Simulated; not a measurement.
## Single run: NiAgO$_{2}$

Run with:

```bash
dft run input.yaml --threads 1 --pin off --max-ram 2560MiB --backend cpu --events-out ev --progress --plain --runs-dir out
```

Input:

```yaml
crystal:
  lattice:
    - [2.983662, -0.001736, -0.005536]
    - [-1.493334, 2.575647, 0.006751]
    - [-0.010531, -1.706934, 6.189185]
  atoms:
    - { symbol: Ni, position: [0.512448, 0.943492, 0.515479], spin: 0.8 }
    - { symbol: Ag, position: [0.964341, 0.956637, 0.983046] }
    - { symbol: O, position: [0.109846, 0.228227, 0.347681] }
    - { symbol: O, position: [0.875846, 0.783599, 0.639196] }
kpoints:
  mp_grid: { grid: [7, 7, 3], shift: [0.5, 0.0, 0.0] }
magnetization:
  spin_polarized: true
scf:
  occupations: { method: fermi_dirac }
  mixing: { algorithm: anderson, beta: 0.001, ndim: 1 }
  max_iter: 100
hamiltonian:
  pseudopotentials: { kind: paw }
  xc: r2scan
basis:
  ecutwfc: 500
output:
  forces: true
  stress: true
  eigenvalues: true
```

Origin of the cell: a strained cell with displaced atoms, so it need not be a known compound.

The smearing width isn't typed, so it takes its default of 0.1 eV.

Output (shortened):

```
SCF iter   1: F=—  HF=-14582.591567 eV  Δρ=6.22e-2  dr2=7.34e0  dr2_τ=2.79e-2  dr2_m=4.27e-2  M=0.676 μB ∫|m|=0.740 μB
SCF iter   2: F=—  HF=-14582.684091 eV  Δρ=6.22e-2  dr2=7.19e0  dr2_τ=3.56e-2  dr2_m=4.58e-2  M=0.671 μB ∫|m|=0.743 μB
SCF iter   3: F=—  HF=-14582.685838 eV  Δρ=6.21e-2  dr2=7.17e0  dr2_τ=3.67e-2  dr2_m=4.57e-2  M=0.671 μB ∫|m|=0.744 μB
SCF iter   4: F=—  HF=-14582.685677 eV  Δρ=6.20e-2  dr2=7.15e0  dr2_τ=3.66e-2  dr2_m=4.55e-2  M=0.671 μB ∫|m|=0.744 μB
[… 37 lines left out …]
SCF iter  42: F=—  HF=-14583.286417 eV  Δρ=2.21e-4  dr2=6.55e-5  dr2_τ=1.05e-6  dr2_m=3.33e-6  M=0.999 μB ∫|m|=1.078 μB
SCF iter  43: F=—  HF=-14583.286418 eV  Δρ=5.08e-5  dr2=2.93e-6  dr2_τ=4.22e-8  dr2_m=1.70e-7  M=0.999 μB ∫|m|=1.079 μB
SCF iter  44: F=-14583.286418 eV  HF=-14583.286418 eV  Δρ=5.29e-6  dr2=1.95e-8  dr2_τ=6.47e-10  dr2_m=2.18e-9  M=0.999 μB ∫|m|=1.079 μB
SCF iter  45: F=-14583.286418 eV  HF=-14583.286418 eV  Δρ=5.29e-6  dr2=1.95e-8  dr2_τ=6.47e-10  dr2_m=2.18e-9  M=0.999 μB ∫|m|=1.079 μB
SCF 1 converged in 45 iterations: F = -14583.286418 eV  dr2 = 1.95e-8
SCF converged after 45 iterations
Magnetization: 0.9994 μB (24.9997 up, 24.0003 down)
Absolute magnetization: 1.0824 μB (∫|ρ↑−ρ↓|, with the PAW one-centre terms)
Spin contamination: 0.0598 ħ² per cell (⟨S²⟩ above its minimum at these occupations)
Per-site moments (μB) at R_I (Å): [(0.822517, 0.679996), (-0.003076, 0.880077), (0.031270, 0.773886), (0.028415, 0.679996)]
Free energy (F): -14583.286418 eV
[… 22 lines left out …]
--- Forces (eV/Å), atoms counted from 1 ---
  atom   1  Ni    -4.379563     3.898122    -4.322459
  atom   2  Ag    -0.043114     0.193810     1.133471
  atom   3  O      0.754980    -1.119523    -0.530613
  atom   4  O      3.667662    -2.972389     3.719554
  max |Σ_I F_I| component: 4.75e-5 eV/Å
--- Stress (GPa, compression-positive) ---
       10.997423      -4.760063       6.207910
       -4.759968       1.244460      -4.012876
        6.207911      -4.012972      -0.771763
  P = ⅓ Tr σ = 3.8234 GPa (38.234 kbar)
```

Task: What is wrong with this input?

Result: It holds mixing far too weak: `scf.mixing` typed as { algorithm: anderson, beta: 0.001, ndim: 1 }. The run converged. It reached the result of a sound input all the same, in 45 SCF iterations against 18.

Time: 360 s of wall time on 1 CPU thread(s) of a shared host, from the program's own first density.
